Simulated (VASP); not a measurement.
# SiO (F-43m) in VASP: reference runs

Reference runs on SiO: the cell as given and a disturbed copy.

Everything below comes from runs of VASP 6.6.1. Logs are shortened: lines on timing, memory, paths and dates and some standing lists are left out, and cuts for length are marked.

## 1. The crystal as given

Symmetry: F-43m, No. 216, cubic system. The conventional cell has a = 4.867 Å, b = 4.867 Å, c = 4.867 Å, α = 90.00°, β = 90.00°, γ = 90.00°. Around Si (site symmetry -43m) lie 4 O at 2.11 Å. O (site symmetry -43m) has 4 Si at 2.11 Å as nearest neighbours.

The cell was built by a generator and needn't be a form met in nature.

## 2. Single point, PBE

INCAR

```
SYSTEM = SiO
PREC = Accurate
ENCUT = 520
EDIFF = 1E-7
ISMEAR = -1
SIGMA = 0.05
LREAL = .FALSE.
LASPH = .TRUE.
NELM = 60
ALGO = Normal
ISIF = 2
LWAVE = .FALSE.
LCHARG = .TRUE.
GGA = PE
LELF = .TRUE.
LVHAR = .TRUE.
NBANDS = 12
```

KPOINTS

```
Automatic mesh
0
G
  9 9 9
  0 0 0
```

POSCAR

```
SiO
1.0
    0.0000000000      2.4336400000      2.4336400000
    2.4336400000      0.0000000000      2.4336400000
    2.4336400000      2.4336400000      0.0000000000
Si O
1 1
Direct
    0.7500000000      0.7500000000      0.7500000000
    0.0000000000      0.0000000000      0.0000000000
```

Potentials or basis: VASP PAW PBE potentials, release 64 (Si, O).

On the command line:

```console
cat potpaw_PBE.64/Si/POTCAR potpaw_PBE.64/O/POTCAR > POTCAR
mpirun -np 1 vasp_std > vasp.out
```

OUTCAR:

```text
SYSTEM = SiO
   PREC = Accurate
   ENCUT = 520
   EDIFF = 1E-7
   ISMEAR = -1
   LREAL = .FALSE.
   LASPH = .TRUE.
   NELM = 60
   ISIF = 2
   GGA = PE

 ion  position               nearest neighbor table
   1  0.750  0.750  0.750-   2 2.11   2 2.11   2 2.11   2 2.11
   2  0.000  0.000  0.000-   1 2.11   1 2.11   1 2.11   1 2.11

  LATTYP: Found a face centered cubic cell.
 ALAT       =     4.8672800000

  Lattice vectors:

 A1 = (   0.0000000000,   2.4336400000,   2.4336400000)
 A2 = (   2.4336400000,   0.0000000000,   2.4336400000)
 A3 = (   2.4336400000,   2.4336400000,   0.0000000000)

Analysis of symmetry for initial positions (statically):
=====================================================================
 Subroutine PRICEL returns:
 Original cell was already a primitive cell.

 Routine SETGRP: Setting up the symmetry group for a
 face centered cubic supercell.

 Subroutine GETGRP returns: Found 24 space group operations
 (whereof 24 operations were pure point group operations)
 out of a pool of 48 trial point group operations.

The static configuration has the point symmetry T_d .

Analysis of symmetry for dynamics (positions and initial velocities):
=====================================================================
 Subroutine PRICEL returns:
 Original cell was already a primitive cell.

 Routine SETGRP: Setting up the symmetry group for a
 face centered cubic supercell.

 Subroutine GETGRP returns: Found 24 space group operations
 (whereof 24 operations were pure point group operations)
 out of a pool of 48 trial point group operations.

The dynamic configuration has the point symmetry T_d .

 Subroutine INISYM returns: Found 24 space group operations
 (whereof 24 operations are pure point group operations),
 and found     1 'primitive' translations

----------------------------------------------------------------------------------------

                                     Primitive cell

  volume of cell :      28.8270

  direct lattice vectors                    reciprocal lattice vectors
     0.000000000  2.433640000  2.433640000    -0.205453559  0.205453559  0.205453559
     2.433640000  0.000000000  2.433640000     0.205453559 -0.205453559  0.205453559
     2.433640000  2.433640000  0.000000000     0.205453559  0.205453559 -0.205453559

  length of vectors
     3.441686694  3.441686694  3.441686694     0.355856003  0.355856003  0.355856003

  position of ions in fractional coordinates (direct lattice)
     0.750000000  0.750000000  0.750000000
     0.000000000  0.000000000  0.000000000

  ion indices of the primitive-cell ions
   primitive index   ion index
                 1           1
                 2           2

----------------------------------------------------------------------------------------

 KPOINTS: Automatic mesh

Automatic generation of k-mesh.
 Grid dimensions read from file:
 generate k-points for:    9    9    9

 Generating k-lattice:

  Cartesian coordinates                     Fractional coordinates (reciprocal lattice)
    -0.022828173  0.022828173  0.022828173     0.111111111  0.000000000  0.000000000
     0.022828173 -0.022828173  0.022828173     0.000000000  0.111111111  0.000000000
     0.022828173  0.022828173 -0.022828173     0.000000000  0.000000000  0.111111111

  Length of vectors
     0.039539556  0.039539556  0.039539556

  Shift w.r.t. Gamma in fractional coordinates (k-lattice)
     0.000000000  0.000000000  0.000000000

 Subroutine IBZKPT returns following result:
 ===========================================

 Found     35 irreducible k-points:

 Following reciprocal coordinates:
            Coordinates               Weight
  0.000000  0.000000  0.000000      1.000000
  0.111111  0.000000  0.000000      8.000000
  0.222222  0.000000  0.000000      8.000000
  0.333333  0.000000  0.000000      8.000000
  0.444444  0.000000  0.000000      8.000000
  0.111111  0.111111  0.000000      6.000000
[... 16 lines left out ...]
 -0.333333  0.333333  0.000000     12.000000
  0.444444  0.444444  0.000000      6.000000
 [... further k-points ...]
   k-points           NKPTS =     35   k-points in BZ     NKDIM =     35   number of bands    NBANDS=     12
   number of dos      NEDOS =    301   number of ions     NIONS =      2
   total plane-waves  NPLWV =  21952
   dimension x,y,z NGX =    28 NGY =   28 NGZ =   28
   dimension x,y,z NGXF=    56 NGYF=   56 NGZF=   56
   ions per type =               1   1
   NGX,Y,Z   is equivalent  to a cutoff of  13.53, 13.53, 13.53 a.u.
   NGXF,Y,Z  is equivalent  to a cutoff of  27.05, 27.05, 27.05 a.u.
 SYSTEM =  SiO
   PREC   = accura    normal or accurate (medium, high low for compatibility)
   ISTART =      0    job   : 0-new  1-cont  2-samecut
   ICHARG =      2    charge: 1-file 2-atom 10-const
   ISPIN  =      1    spin polarized calculation?
   LNONCOLLINEAR =      F non collinear calculations
   LSORBIT =      F    spin-orbit coupling
   LASPH  =      T    aspherical Exc in radial PAW
   ENCUT  =  520.0 eV  38.22 Ry    6.18 a.u.   6.40  6.40  6.40*2*pi/ulx,y,z
   NELM   =     60;   NELMIN=  2; NELMDL= -5     # of ELM steps
   EDIFF  = 0.1E-06   stopping-criterion for ELM
   LREAL  =      F    real-space projection
   EDIFFG = 0.1E-05   stopping-criterion for IOM
   NSW    =      0    number of steps for IOM
   IBRION =     -1    ionic relax: 0-MD 1-quasi-New 2-CG
   NFREE  =      0    steps in history (QN), initial steepest desc. (CG)
   ISIF   =      2    stress and relaxation
   ISYM   =      2    0-nonsym 1-usesym 2-fastsym
   POTIM  = 0.5000    time-step for ionic-motion
   TEBEG  =    0.0;   TEEND  =   0.0 temperature during run
   PSTRESS=    0.0 pullay stress
   NELECT =      10.0000    total number of electrons
   NUPDOWN=      -1.0000    fix difference up-down
   EMIN   =  10.00;   EMAX   =-10.00  energy-range for DOS
   EFERMI =   0.00;   METHOD = LEGACY
   ISMEAR =    -1;   SIGMA  =   0.05  broadening in eV -4-tet -1-fermi 0-gaus
   EFERMI_NEDOS =   21; number of points for ismear=-14 and -15
   IALGO  =     38    algorithm
   IMIX   =      4    mixing-type and parameters
     AMIX     =   0.40;   BMIX     =  1.00
     AMIX_MAG =   1.60;   BMIX_MAG =  1.00
  volume/ion in A,a.u.               =      14.41        97.27
  Fermi-wavevector in a.u.,A,eV,Ry     =   1.150293  2.173739 18.002877  1.323174
  Thomas-Fermi vector in A             =   2.286958
   LORBIT       =      0    0 simple, 1 ext, 2 COOP (PROOUT), +10 PAW based schemes
   GGA     = PE    functional components
   LHFCALC =     F    Hartree Fock is set to
   AEXX    =    0.0000 exact exchange contribution
   IVDW    =     0    specifies the selected vdW correction
   LEPSILON=     F    determine dielectric tensor
   LRPA    =     F    only Hartree local field effects (RPA)
 non-spin polarized calculation
  energy-cutoff  :      520.00
  volume of cell :       28.83
 maximum number of plane-waves:       785
 NGX is ok and might be reduce to    28
   NGX = 13   NGY = 13   NGZ = 13

 number of electron      10.0000002 magnetization

 Free energy of the ion-electron system (eV)
  ---------------------------------------------------
  ext. energy  EPLUGINS =         0.00000000
  ---------------------------------------------------
  free energy    TOTEN  =       -11.01831077 eV

  energy without entropy =      -11.01343622  energy(sigma->0) =      -11.01587350

 E-fermi :   6.3494     XC(G=0):  -9.9346

 val. band max:        6.3019178310   @ k =  -0.4444   0.4444   0.0000
 cond. band min:       6.4095493155   @ k =  -0.4444   0.4444   0.1111
 fundamental gap:      0.1076314845
 Fermi energy:         6.3494486302

 k-point     1 :       0.0000    0.0000    0.0000
  band No.  band energies     occupation
      1     -14.6140      2.00000
      2       0.2147      2.00000
      3       0.9686      2.00000
      4       0.9686      2.00000
      5       0.9686      2.00000
      6       9.9573      0.00000
      7       9.9573      0.00000
      8       9.9573      0.00000
      9      16.6740      0.00000
     10      17.8089      0.00000
     11      17.8089      0.00000
     12      18.5243      0.00000

 k-point     2 :       0.1111    0.0000    0.0000
  band No.  band energies     occupation
      1     -14.5454      2.00000
      2      -0.7652      2.00000
      3       0.9152      2.00000
      4       0.9152      2.00000
      5       1.9235      2.00000
      6       9.5070      0.00000
      7      10.0492      0.00000
      8      10.0492      0.00000
      9      16.8625      0.00000
     10      16.8625      0.00000
     11      17.1960      0.00000
     12      18.2029      0.00000

 k-point     3 :       0.2222    0.0000    0.0000
  band No.  band energies     occupation
      1     -14.3636      2.00000
      2      -1.9270      2.00000
      3       0.7868      2.00000
      4       0.7868      2.00000
      5       2.9655      2.00000
      6       8.7505      0.00000
      7      10.1996      0.00000
      8      10.1996      0.00000
      9      16.3161      0.00000
     10      16.3161      0.00000
     11      16.6373      0.00000
     12      19.4713      0.00000
[... 286 lines left out ...]
 k-point    23 :      -0.3333    0.3333    0.0000
  band No.  band energies     occupation
      1     -13.8124      2.00000
      2      -2.9205      2.00000
      3      -1.2204      2.00000
      4       0.1655      2.00000
      5       5.8440      1.99992
      6       7.2433      0.00000
      7       9.3946      0.00000
      8      11.0365      0.00000
      9      13.8046      0.00000
     10      17.4200      0.00000
     11      18.6145      0.00000
     12      22.0988      0.00000

 k-point    24 :       0.4444    0.4444    0.0000
  band No.  band energies     occupation
      1     -13.7940      2.00000
      2      -3.1355      2.00000
      3      -0.2318      2.00000
      4      -0.2318      2.00000
      5       4.8979      2.00000
      6       6.1808      1.93370
      7      11.6107      0.00000
      8      11.6107      0.00000
      9      11.7659      0.00000
     10      17.0850      0.00000
     11      21.5240      0.00000
     12      22.9438      0.00000

 [... further k-points ...]

------------------------ aborting loop because EDIFF is reached ----------------------------------------

  FORCE on cell =-STRESS in cart. coord.  units (eV):
  Direction    XX          YY          ZZ          XY          YZ          ZX
  --------------------------------------------------------------------------------------
  -------------------------------------------------------------------------------------
  Total       -0.0046640     -0.0046640     -0.0046640      0.0000000     -0.0000000     -0.0000000
  in kB       -0.2592228     -0.2592228     -0.2592228      0.0000000     -0.0000000     -0.0000000
  external PRESSURE =      -0.2592228 kB  Pullay stress =       0.0000000 kB

 VOLUME and BASIS-vectors are now :
 -----------------------------------------------------------------------------
  energy-cutoff  :      520.00
  volume of cell :       28.83
      direct lattice vectors                 reciprocal lattice vectors
     0.000000000  2.433640000  2.433640000    -0.205453559  0.205453559  0.205453559
     2.433640000  0.000000000  2.433640000     0.205453559 -0.205453559  0.205453559
     2.433640000  2.433640000  0.000000000     0.205453559  0.205453559 -0.205453559

 POSITION                                       TOTAL-FORCE (eV/Angst)
 -----------------------------------------------------------------------------------
      3.65046      3.65046      3.65046         0.000000     -0.000000     -0.000000
      0.00000      0.00000      0.00000        -0.000000      0.000000      0.000000
 -----------------------------------------------------------------------------------
    total drift:                                0.000000      0.000000      0.000000

  FREE ENERGIE OF THE ION-ELECTRON SYSTEM (eV)
  ---------------------------------------------------
  free  energy   TOTEN  =       -11.0183107723 eV

  energy  without entropy=      -11.0134362185  energy(sigma->0) =      -11.01587350
```

Run time: 11 s. Hardware: 1 thread of Intel Xeon Platinum 8488C (Sapphire Rapids), shared host; peak memory 0.15 GiB.

What came out:

```
Free energy            : -11.0183 eV
Pressure               : 0.0 GPa
Band gap on the k mesh : none (metal or under the smearing width)
```

## 3. Single point, PBE (atoms moved at random, drawn with an rms of 0.05 Å)

INCAR

```
SYSTEM = SiO
ALGO = Normal
EDIFF = 1E-7
ENCUT = 520
GGA = PE
ISIF = 2
ISMEAR = -1
LASPH = .TRUE.
LCHARG = .FALSE.
LREAL = .FALSE.
LWAVE = .FALSE.
NBANDS = 12
NELM = 60
PREC = Accurate
SIGMA = 0.05
```

KPOINTS

```
k-points
0
G
  9 9 9
  0 0 0
```

POSCAR

```
SiO
1.0
    0.0000000000      2.4336400000      2.4336400000
    2.4336400000      0.0000000000      2.4336400000
    2.4336400000      2.4336400000      0.0000000000
Si O
1 1
Direct
    0.7548200000      0.7432130000      0.7557210000
   -0.0291860000     -0.0003250000      0.0127120000
```

Potentials or basis: VASP PAW PBE potentials, release 64 (Si, O).

On the command line:

```console
cat potpaw_PBE.64/Si/POTCAR potpaw_PBE.64/O/POTCAR > POTCAR
mpirun -np 1 vasp_std > vasp.out
```

It took 2 min on 1 thread of Intel Xeon Platinum 8488C (Sapphire Rapids), shared host; peak memory 0.24 GiB.

The run converged. Its results:

```
Free energy            : -11.0265 eV
Pressure               : 0.1 GPa
Largest force          : 0.157 eV/Å
Band gap on the k mesh : none (metal or under the smearing width)
```

Forces in eV/Å, atoms in the order of the input:
```
Si  -0.019  0.109  0.112
O    0.019 -0.109 -0.112
```

Stress tensor (GPa, compression positive):
```
-0.20 -0.32 -0.32
-0.32  0.18  0.18
-0.32  0.18  0.20
```

Levels at points of the mesh, in eV from the Fermi level:
```tsv
k point	band 1	band 2	band 3	band 4	band 5	band 6	band 7	band 8	band 9	band 10
(0.00, 0.00, 0.00)	-20.98	-6.14	-5.63	-5.48	-5.09	3.45	3.65	3.77	10.30	11.37
```
